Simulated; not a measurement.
Theory: DFT PBE, scalar-relativistic, plane waves, PAW. Several structures of Ti₂TeAs₄ were relaxed, and the powder pattern of one of them was computed from 10° to 70° in 2θ (λ = 1.5406 Å; lines under 1 % are left out).

Cu Kα1 powder pattern (kinematic, no thermal factors).
```tsv
2θ (°)	relative intensity
13.46	16
14.55	19
14.95	26
23.83	54
25.45	49
26.42	3
27.34	18
30.16	50
30.39	100
31.81	42
32.99	15
35.04	14
36.23	33
36.29	22
37.07	63
37.55	20
39.40	8
39.88	13
40.46	10
40.93	17
41.65	100
43.19	9
44.67	8
44.99	50
45.94	2
49.00	3
49.32	55
49.92	37
50.37	4
50.85	4
51.89	3
52.29	1
52.41	2
52.66	7
53.99	5
54.39	6
54.53	1
54.53	2
55.81	6
55.90	1
56.05	10
56.39	2
57.28	2
58.13	3
58.81	5
59.01	19
59.44	15
60.89	3
61.58	1
61.83	2
61.95	6
62.72	7
63.23	13
63.44	2
63.79	25
64.00	15
64.11	8
64.80	2
65.66	2
65.78	5
66.13	4
66.40	4
66.46	8
68.84	4
69.13	6
69.21	5
69.82	2
69.82	5
```

Task: Which structure gives it?
A.

Space group C2/m (No. 12). a = 13.492 Å, b = 3.650 Å, c = 7.293 Å, α = 90.00°, β = 115.65°, γ = 90.00°
| atom | site | symmetry | x | y | z |
| --- | --- | --- | --- | --- | --- |
| Ti | 4i | m | 0.7351 | 0.5000 | 0.1842 |
| Te | 2a | 2/m | 0.0000 | 0.0000 | 0.0000 |
| As | 4i | m | 0.8709 | 0.0000 | 0.2162 |
| As | 4i | m | 0.8235 | 0.5000 | 0.5889 |

B.

Space group R-3m:H (No. 166). a = 4.798 Å, b = 4.798 Å, c = 24.422 Å, α = 90.00°, β = 90.00°, γ = 120.00°
```
atom  site  symmetry       x       y       z
  Ti    6c        3m  0.6667  0.3333  0.7247
  Te    3b       -3m  0.6667  0.3333  0.8333
  As    6c        3m  0.0000  0.0000  0.7168
  As    6c        3m  0.0000  0.0000  0.9488
```

C.

Space group P-4m2 (No. 115). a = 3.666 Å, b = 3.666 Å, c = 10.445 Å, α = 90.00°, β = 90.00°, γ = 90.00°
```json
{"atom": "Ti", "site": "2g", "symmetry": "2mm.", "x": "0.5000", "y": "0.0000", "z": "0.3077"}
{"atom": "Te", "site": "1b", "symmetry": "-4m2", "x": "0.5000", "y": "0.5000", "z": "0.0000"}
{"atom": "As", "site": "1c", "symmetry": "-4m2", "x": "0.5000", "y": "0.5000", "z": "0.5000"}
{"atom": "As", "site": "1d", "symmetry": "-4m2", "x": "0.0000", "y": "0.0000", "z": "0.5000"}
{"atom": "As", "site": "2g", "symmetry": "2mm.", "x": "0.5000", "y": "0.0000", "z": "0.7787"}
```

Result: A. Its strongest line, at 2θ = 30.39°, has d = λ/(2 sin θ) = 2.939 Å and is the (1 1 1) reflection of the conventional C2/m cell with a = 13.492 Å, b = 3.650 Å, c = 7.293 Å, β = 115.7°. The others have their strongest lines at 37.5° (B); 38.8° (C).

The cells needn't be stable.
